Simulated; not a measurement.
# What DFT gives for YP

```xyz
2
Lattice="-0.0061 2.8235 2.8366 2.8207 -0.0008 2.8313 2.8259 2.8234 -0.0060" Properties=species:S:1:pos:R:3 pbc="T T T"
P     2.6303    5.2248    2.7189
Y     2.7350    2.8769    2.6480
```

The numbers come from plane-wave PAW DFT: r2SCAN, no spin polarisation, 500 eV, 6×6×6 (shifted by 0, 0.5, 0.5 steps) k points, methfessel-paxton occupations (width 0.0357 eV). Nothing was relaxed.

Is the cell too large or too small?

The pressure is 9.9 GPa (compression positive), so with the atoms held at these fractions the cell would first expand; the forces are large, so a full relaxation may end otherwise. The principal stresses -0.5, 1.0, 29.3 GPa differ, so its shape would change too.

Which atom feels the largest force, and which way?

The largest is on Y2 (and as large on other atoms): 4.46 eV/Å, components (-0.31, -4.44, 0.19). It makes 172° with the line to a nearest neighbour, P1 at 2.35 Å, pointing away from it.

How is the charge shared?

Bader charges in e: Y +1.79, P -1.79. In the mean Y gives up most and P takes most.

Metal or insulator? Give the gap.

The gap on the k mesh is 1.18 eV; the mesh may miss the band edges, so the true gap of this level can be smaller.

What is the character of the valence top and the conduction bottom?

Within 0.7 eV of the edges, the states project mainly on P p (73 %) and Y d (23 %) below the gap and on Y d (75 %) and P p (19 %) above it.

Origin: a known structure type with other elements, at an estimated volume, so it need not be a known compound. Caveats: an odd or shifted mesh can miss the band edges, so this level's true gap may be smaller; atoms or cell far from equilibrium.

Cost: the run behind this (2 atoms in its input) needed 47 s of wall time on one thread (processor not recorded). The program was a development build.
